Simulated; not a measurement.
## TiP under changes of volume

One of the cells (21.376 Å³/atom); the others are scaled copies at fixed shape and fractional positions:

```xyz
2
Lattice="0.0000 2.7753 2.7753 2.7753 0.0000 2.7753 2.7753 2.7753 0.0000" Properties=species:S:1:pos:R:3 pbc="T T T"
Ti    2.7753    2.7753    2.7753
P     1.3877    1.3877    1.3877
```

The cell was built by a generator and needn't be a form met in nature.

* Program: an electronic-structure code
* Functional: PBE
* Potentials or basis: built-in PAW
* Cutoff: 420 eV (not typed: the program's choice for these potentials)
* k mesh: 8 × 8 × 8
* Occupations: fermi-dirac, width 0.05 eV
* Spin: no spin polarisation

```csv
volume (Å³/atom),energy over the lowest point (meV/atom),pressure (GPa)
20.094,23.18,6.1
20.521,9.96,3.9
20.949,2.42,1.9
21.376,0.00,0.0
21.804,?,?
22.231,8.70,-3.1
22.659,18.98,-4.5
```

**Question.** What does the run at 21.804 Å³/atom give?

**Answer.** Energy over the lowest point 2.23 meV/atom; pressure -1.6 GPa.

Worked out: A Birch-Murnaghan fit of order 3 (a polynomial in V^(-2/3)) to the other rows has its minimum at 21.38 Å³/atom with B0 = V·E''(V) = 87 GPa and B' = 4.0. It gives 2.25 meV/atom at 21.804 Å³/atom, against the run's 2.23, and -dE/dV = -1.7 GPa, against -1.6.

Energies are extrapolated to zero smearing.

Timing: 7 timed runs behind this (PBE single point; inputs of 2 atoms) took 1.1 to 1.3 s of wall time each (median 1.1 s), on one thread of Intel Xeon at 2.3 GHz. Launch command: `dft run input.yaml --threads 1 --pin off --max-ram 3584MiB --backend cpu --events-out ev --progress --plain --runs-dir out`. The hosts were shared, and the program was a development build.
